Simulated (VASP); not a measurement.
# CuO (F-43m) in VASP: notebook

One crystal, CuO, is run at these levels: r2SCAN, PBEsol+U; tasks: equation of state, single point.

Program: VASP 6.6.1. These are calculated values, not measurements. Logs are shortened: lines on timing, memory, paths and dates and some standing lists are left out, and cuts for length are marked.

### 1 Starting point

The structure is cubic, space group F-43m (No. 216). Conventional cell: a = 4.655 Å, b = 4.655 Å, c = 4.655 Å, α = 90.00°, β = 90.00°, γ = 90.00°. Around Cu (site symmetry -43m) lie 4 O at 2.02 Å. O (site symmetry -43m) has 4 Cu at 2.02 Å as nearest neighbours.

Measurements of this composition are mostly on another form, of space group No. 15.

### 2 Equation of state, r2SCAN

Potentials or basis: VASP PAW PBE potentials, release 64 (Cu, O).

No new run: the results of the series are fitted here.

Results:

- Equilibrium volume: 11.15 Å³/atom (rough: see the caveat)
- Bulk modulus: 150 GPa (rough)

Energy against volume, from the lowest point:
```csv
volume (Å³/atom),energy (meV/atom)
11.848,0.00
12.100,14.39
12.353,32.31
12.605,53.34
12.857,76.79
13.109,102.84
13.361,130.99
```

Caveat: the minimum lies near or beyond the end of the volumes run; the PAW data sets were made with another functional, which shifts forces and pressure a little; the run has no spin polarisation.

### 3 Single point, PBEsol+U, collinear spin, ferromagnetic start

INCAR

```
ALGO     = Normal         # electronic algorithm
EDIFF    = 1E-6           # SCF threshold, eV
ENCUT    = 520            # plane-wave cutoff, eV
GGA      = PS             # functional
ISIF     = 2              # what is computed and relaxed
ISMEAR   = 0              # smearing method
ISPIN    = 2              # spin polarisation
LASPH    = T              # aspherical terms in the spheres
LCHARG   = T              # write CHGCAR
LDAU     = T              # DFT+U
LDAUJ    = 0 0          
LDAUL    = 2 -1           # shell
LDAUPRINT= 1            
LDAUTYPE = 2            
LDAUU    = 8 0            # U, eV
LELF     = T              # ELF
LMAXMIX  = 4              # l up to which the mixer works
LORBIT   = 11             # projections on sites
LREAL    = F              # projectors in reciprocal space
LVHAR    = T            
LWAVE    = F              # write WAVECAR
MAGMOM   = 0.6 0          # initial moments
NELM     = 60             # most SCF steps
PREC     = Accurate       # precision mode
SIGMA    = 0.05           # smearing width, eV
```

KPOINTS

```
k-points
0
Gamma
  7 7 7
```

POSCAR

```
CuO
1.0
    0.0000000000      2.3272527300      2.3272527300
    2.3272527300      0.0000000000      2.3272527300
    2.3272527300      2.3272527300      0.0000000000
Cu O
1 1
Direct
    0.0000000000      0.0000000000      0.0000000000
    0.2500000000      0.2500000000      0.2500000000
```

Potentials or basis: VASP PAW PBE potentials, release 64 (Cu, O).

The run is started by

```
> cat potpaw_PBE.64/Cu/POTCAR potpaw_PBE.64/O/POTCAR > POTCAR
> mpirun -np 1 vasp_std > vasp.out
```

OUTCAR:

```text
EDIFF = 1E-6
   ENCUT = 520
   GGA = PS
   ISIF = 2
   ISMEAR = 0
   ISPIN = 2
   LASPH = T
   LORBIT = 11
   LREAL = F
   NELM = 60
   PREC = Accurate

 ion  position               nearest neighbor table
   1  0.000  0.000  0.000-   2 2.02   2 2.02   2 2.02   2 2.02
   2  0.250  0.250  0.250-   1 2.02   1 2.02   1 2.02   1 2.02

  LATTYP: Found a face centered cubic cell.
 ALAT       =     4.6545054600

  Lattice vectors:

 A1 = (   0.0000000000,   2.3272527300,   2.3272527300)
 A2 = (   2.3272527300,   0.0000000000,   2.3272527300)
 A3 = (   2.3272527300,   2.3272527300,   0.0000000000)

Analysis of symmetry for initial positions (statically):
=====================================================================
 Subroutine PRICEL returns:
 Original cell was already a primitive cell.

 Routine SETGRP: Setting up the symmetry group for a
 face centered cubic supercell.

 Subroutine GETGRP returns: Found 24 space group operations
 (whereof 24 operations were pure point group operations)
 out of a pool of 48 trial point group operations.

The static configuration has the point symmetry T_d .

Analysis of symmetry for dynamics (positions and initial velocities):
=====================================================================
 Subroutine PRICEL returns:
 Original cell was already a primitive cell.

 Routine SETGRP: Setting up the symmetry group for a
 face centered cubic supercell.

 Subroutine GETGRP returns: Found 24 space group operations
 (whereof 24 operations were pure point group operations)
 out of a pool of 48 trial point group operations.

The dynamic configuration has the point symmetry T_d .

Analysis of structural, dynamic, and magnetic symmetry:
=====================================================================
 Subroutine PRICEL returns:
[... 223 lines left out ...]
     12      16.8181      0.00000
[... 271 lines left out ...]
 k-point    20 :      -0.2857    0.4286    0.1429
  band No.  band energies     occupation
      1     -15.3501      1.00000
      2      -3.2556      1.00000
      3      -2.6694      1.00000
      4      -2.1974      1.00000
      5      -1.7466      1.00000
      6      -1.3114      1.00000
      7      -1.1741      1.00000
      8      -0.2314      1.00000
      9       0.5434      1.00000
     10       9.8462      0.00000
     11      11.6644      0.00000
     12      12.7339      0.00000
 Fermi energy:         2.0304699297

 spin component 2

 k-point     1 :       0.0000    0.0000    0.0000
  band No.  band energies     occupation
      1     -15.1052      1.00000
      2      -2.0903      1.00000
      3      -2.0903      1.00000
      4      -2.0903      1.00000
      5      -1.0374      1.00000
      6      -1.0374      1.00000
      7       3.2919      0.00000
      8       3.2919      0.00000
      9       3.2919      0.00000
     10       3.8729      0.00000
     11      16.8777      0.00000
     12      16.8777      0.00000
[... 271 lines left out ...]
 k-point    20 :      -0.2857    0.4286    0.1429
  band No.  band energies     occupation
      1     -14.4474      1.00000
      2      -2.5766      1.00000
      3      -1.7821      1.00000
      4      -1.1487      1.00000
      5      -0.5575      1.00000
      6      -0.4812      1.00000
      7       0.4231      1.00000
      8       0.6482      1.00000
      9       1.5936      1.00000
     10      10.1807      0.00000
     11      11.9990      0.00000
     12      13.0327      0.00000

------------------------ aborting loop because EDIFF is reached ----------------------------------------

  FORCE on cell =-STRESS in cart. coord.  units (eV):
  Direction    XX          YY          ZZ          XY          YZ          ZX
  --------------------------------------------------------------------------------------
  -------------------------------------------------------------------------------------
  Total       -2.5119332     -2.5119332     -2.5119332      0.0000000      0.0000000     -0.0000000
  in kB     -159.6459964   -159.6459964   -159.6459964      0.0000000      0.0000000     -0.0000000
  external PRESSURE =    -159.6459964 kB  Pullay stress =       0.0000000 kB

 VOLUME and BASIS-vectors are now :
 -----------------------------------------------------------------------------
  energy-cutoff  :      520.00
  volume of cell :       25.21
      direct lattice vectors                 reciprocal lattice vectors
     0.000000000  2.327252730  2.327252730    -0.214845596  0.214845596  0.214845596
     2.327252730  0.000000000  2.327252730     0.214845596 -0.214845596  0.214845596
     2.327252730  2.327252730  0.000000000     0.214845596  0.214845596 -0.214845596

 POSITION                                       TOTAL-FORCE (eV/Angst)
 -----------------------------------------------------------------------------------
      0.00000      0.00000      0.00000         0.000000     -0.000000      0.000000
      1.16363      1.16363      1.16363        -0.000000      0.000000     -0.000000
 -----------------------------------------------------------------------------------
    total drift:                                0.000000      0.000000     -0.000000

  FREE ENERGIE OF THE ION-ELECTRON SYSTEM (eV)
  ---------------------------------------------------
  free  energy   TOTEN  =        -7.5933249185 eV

  energy  without entropy=       -7.5907238107  energy(sigma->0) =       -7.59202436

 total charge

# of ion       s       p       d       tot
------------------------------------------
    1        0.309   0.310   9.348   9.968
    2        1.561   3.292   0.000   4.853
--------------------------------------------------
tot          1.870   3.602   9.348  14.821

 magnetization (x)

# of ion       s       p       d       tot
------------------------------------------
    1       -0.012   0.014   0.469   0.472
    2        0.008   0.470   0.000   0.478
--------------------------------------------------
tot         -0.004   0.484   0.469   0.949
```

OSZICAR:

```text
N       E                     dE             d eps       ncg     rms          rms(c)
DAV:   1     0.115468641353E+03    0.11547E+03   -0.86688E+03   968   0.203E+03
DAV:   2     0.188996945569E+01   -0.11358E+03   -0.10488E+03  1012   0.331E+02
DAV:   3    -0.876869876407E+01   -0.10659E+02   -0.99772E+01  1164   0.117E+02
DAV:   4    -0.899511583811E+01   -0.22642E+00   -0.22450E+00  1048   0.170E+01
DAV:   5    -0.899881487420E+01   -0.36990E-02   -0.36989E-02  1164   0.231E+00    0.917E+00
DAV:   6    -0.815304247456E+01    0.84577E+00   -0.14983E+01  1252   0.147E+02    0.907E+00
DAV:   7    -0.757134707063E+01    0.58170E+00   -0.34832E+00  1244   0.764E+01    0.172E+00
DAV:   8    -0.759727271838E+01   -0.25926E-01   -0.40212E-01  1260   0.107E+01    0.979E-01
DAV:   9    -0.758895383374E+01    0.83189E-02   -0.43457E-02  1428   0.890E+00    0.903E-01
DAV:  10    -0.759274612639E+01   -0.37923E-02   -0.51708E-03  1348   0.185E+00    0.371E-01
DAV:  11    -0.759327146273E+01   -0.52534E-03   -0.21150E-03  1316   0.176E+00    0.466E-02
DAV:  12    -0.759331873527E+01   -0.47273E-04   -0.29631E-04  1376   0.268E-01    0.509E-02
DAV:  13    -0.759332333139E+01   -0.45961E-05   -0.10517E-04  1300   0.279E-01    0.215E-02
DAV:  14    -0.759332621436E+01   -0.28830E-05   -0.11261E-05  1268   0.660E-02    0.125E-02
DAV:  15    -0.759332480110E+01    0.14133E-05   -0.60869E-06  1128   0.730E-02    0.179E-03
DAV:  16    -0.759332491848E+01   -0.11737E-06   -0.78935E-07   480   0.129E-02
   1 F= -.75933249E+01 E0= -.75920244E+01  d E =-.260111E-02  mag=     0.9995
```

stdout:

```text
POSCAR found type information on POSCAR CuO
 POSCAR found :  2 types and       2 ions
 scaLAPACK will be used
 -----------------------------------------------------------------------------
|                                                                             |
|                                                                             |
|     You enforced a specific xc type in the INCAR file but a different       |
|     I HOPE YOU KNOW WHAT YOU ARE DOING!                                     |
|                                                                             |
 -----------------------------------------------------------------------------

 LDA part: xc-table for (Slater+PW92), standard interpolation
 POSCAR, INCAR and KPOINTS ok, starting setup
 FFT: planning ... GRIDC
 FFT: planning ... GRID_SOFT
 FFT: planning ... GRID
 WAVECAR not read
 entering main loop
```

It took 12 s on 1 thread of Intel Xeon Platinum 8259CL at 2.50GHz (Skylake/Cascade Lake), shared host; peak memory 0.14 GiB.

Results:

```yaml
Free_energy: -7.5933 eV
Pressure: -16.0 GPa
Band_gap_on_the_k_mesh: none (metal or under the smearing width)
Net_moment: 1.00 μB per cell
Site_moments: Cu +0.47; O +0.48 μB
Valence_electrons_inside_the_program's_atomic_spheres: Cu 9.97; O 4.85
```

Eigenvalues of the final occupation matrices:
| site | spin | trace | eigenvalues |
| --- | --- | --- | --- |
| site 1 d | 1 | 4.92 | 0.98 0.98 0.99 0.99 0.99 |
| site 1 d | 2 | 4.45 | 0.84 0.84 0.84 0.96 0.96 |

Caveat: the PAW data sets were made with another functional, which shifts forces and pressure a little; a cell with one magnetic atom can't hold antiferromagnetic order, which such compounds often take. The state reached can hang on the start; a lower one may exist.

### 4 Single point, PBEsol+U, collinear spin, antiferromagnetic start

INCAR

```
SYSTEM = CuO
PREC = Accurate ; ENCUT = 520
EDIFF = 1E-6 ; ISMEAR = 0
SIGMA = 0.05 ; LREAL = .FALSE.
LASPH = .TRUE. ; NELM = 80
ALGO = Normal ; ISIF = 2
LWAVE = .FALSE. ; LCHARG = .TRUE.
ISPIN = 2 ; MAGMOM = 0.6 -0.6 0 0
LORBIT = 11 ; LMAXMIX = 4
LDAU = .TRUE. ; LDAUTYPE = 2
LDAUL = 2 -1 ; LDAUU = 8 0
LDAUJ = 0 0 ; LDAUPRINT = 1
GGA = PS ; LELF = .TRUE.
LVHAR = .TRUE.
```

KPOINTS

```
Automatic mesh
0
G
  7 7 7
  0 0 0
```

POSCAR

```
CuO
1.0
    2.3272527300      2.3272527300      4.6545054600
    2.3272527300     -2.3272527300      0.0000000000
    2.3272527300      2.3272527300      0.0000000000
Cu O
2 2
Direct
    0.0000000000      0.0000000000      0.0000000000
    0.5000000000      0.5000000000      0.0000000000
    0.2500000000      0.0000000000      0.2500000000
    0.7500000000      0.5000000000      0.2500000000
```

Potentials or basis: VASP PAW PBE potentials, release 64 (Cu, O).

The run is started by

```
> cat potpaw_PBE.64/Cu/POTCAR potpaw_PBE.64/O/POTCAR > POTCAR
> mpirun -np 1 vasp_std > vasp.out
```

OUTCAR:

```text
SYSTEM = CuO
   PREC = Accurate
   ENCUT = 520
   EDIFF = 1E-6
   ISMEAR = 0
   LREAL = .FALSE.
   LASPH = .TRUE.
   NELM = 80
   ISIF = 2
   ISPIN = 2
   LORBIT = 11
   GGA = PS

 ion  position               nearest neighbor table
   1  0.000  0.000  0.000-   3 2.02   4 2.02   4 2.02   3 2.02
   2  0.500  0.500  0.000-   3 2.02   4 2.02   3 2.02   4 2.02
   3  0.250  0.000  0.250-   1 2.02   2 2.02   2 2.02   1 2.02
   4  0.750  0.500  0.250-   1 2.02   2 2.02   1 2.02   2 2.02

  LATTYP: Found a simple tetragonal cell.
 ALAT       =     3.2912323738
 C/A-ratio  =     1.4142135624

  Lattice vectors:

 A1 = (   2.3272527300,  -2.3272527300,   0.0000000000)
 A2 = (   2.3272527300,   2.3272527300,   0.0000000000)
 A3 = (   0.0000000000,   0.0000000000,   4.6545054600)

Analysis of symmetry for initial positions (statically):
=====================================================================
 Subroutine PRICEL returns following result:

  LATTYP: Found a face centered cubic cell.
 ALAT       =     4.6545054600
[... 1465 lines left out ...]
  --------------------------------------------------------------------------------------
  -------------------------------------------------------------------------------------
  Total       -5.6066607     -5.6066607     -4.7261865      0.0000000      0.0000000      0.0000000
  in kB     -178.1657490   -178.1657490   -150.1864684      0.0000000      0.0000000      0.0000000
  external PRESSURE =    -168.8393222 kB  Pullay stress =       0.0000000 kB

 VOLUME and BASIS-vectors are now :
 -----------------------------------------------------------------------------
  energy-cutoff  :      520.00
  volume of cell :       50.42
      direct lattice vectors                 reciprocal lattice vectors
     2.327252730  2.327252730  4.654505460     0.000000000  0.000000000  0.214845596
     2.327252730 -2.327252730  0.000000000     0.214845596 -0.214845596  0.000000000
     2.327252730  2.327252730  0.000000000     0.214845596  0.214845596 -0.214845596

 POSITION                                       TOTAL-FORCE (eV/Angst)
 -----------------------------------------------------------------------------------
      0.00000      0.00000      0.00000         0.000000      0.000000      0.000000
      2.32725      0.00000      2.32725        -0.000000     -0.000000      0.000000
      1.16363      1.16363      1.16363         0.000000     -0.000000      0.000000
      3.49088      1.16363      3.49088         0.000000      0.000000      0.000000
 -----------------------------------------------------------------------------------
    total drift:                                0.000000      0.000000     -0.000025

  FREE ENERGIE OF THE ION-ELECTRON SYSTEM (eV)
  ---------------------------------------------------
  free  energy   TOTEN  =       -15.0646635648 eV

  energy  without entropy=      -15.0594516468  energy(sigma->0) =      -15.06205761

 total charge

# of ion       s       p       d       tot
------------------------------------------
    1        0.310   0.314   9.340   9.964
    2        0.310   0.314   9.340   9.964
    3        1.562   3.290   0.000   4.851
    4        1.562   3.290   0.000   4.851
--------------------------------------------------
tot          3.743   7.208  18.679  29.631

 magnetization (x)

# of ion       s       p       d       tot
------------------------------------------
    1       -0.001   0.012   0.300   0.311
    2        0.001  -0.012  -0.300  -0.311
    3        0.000   0.000   0.000   0.000
    4        0.000   0.000   0.000   0.000
--------------------------------------------------
tot          0.000   0.000   0.000   0.000
```

It took 91 s on 1 thread of Intel Xeon Platinum 8259CL at 2.50GHz (Skylake/Cascade Lake), shared host; peak memory 0.21 GiB.

The run converged, but a check on its numbers failed (symmetry, net force, bounds or a known fault of this set-up), so they aren't taken as properties of the crystal.

Caveat: the result breaks the symmetry of the cell; the PAW data sets were made with another functional, which shifts forces and pressure a little.

### 5 For comparison

An earlier run on the cell as given: functional PBE; potentials or basis VASP PAW PBE potentials, release 64 (Cu, O); cutoff 520 eV; k mesh 10 × 10 × 10; occupations fermi-dirac, width 0.05 eV; no spin polarisation.

* Pressure: -9.1 GPa
* Band gap on the k mesh: none (metal or under the smearing width)

### 6 Summary

```csv
task,level,spin,U,k mesh,smearing,gap on the mesh (eV),pressure (GPa)
equation of state,r2SCAN,off,-,10 × 10 × 10,fermi-dirac 0.05 eV,-,-
single point,PBEsol+U,"collinear, ferromagnetic start",Cu d U = 8 eV,7 × 7 × 7,gaussian 0.05 eV,none,-16.0
single point,PBE,off,-,10 × 10 × 10,fermi-dirac 0.05 eV,none,-9.1
```

Alike in all rows: potentials or basis VASP PAW PBE potentials, release 64 (Cu, O); cell as given; cutoff (eV) 520.

Caveats: the PAW data sets were made with another functional, which shifts forces and pressure a little (some runs); the minimum lies near or beyond the end of the volumes run (some runs); a cell with one magnetic atom can't hold antiferromagnetic order, which such compounds often take (some runs); an odd number of electrons without spin polarisation forces a metal (some runs); a magnetic or distorted state may lie lower (some runs); semilocal functionals often make such compounds metallic where correlation or magnetic order opens a gap, which also shifts bond lengths (some runs).

Absolute energies hang on the potentials; compare differences alone.
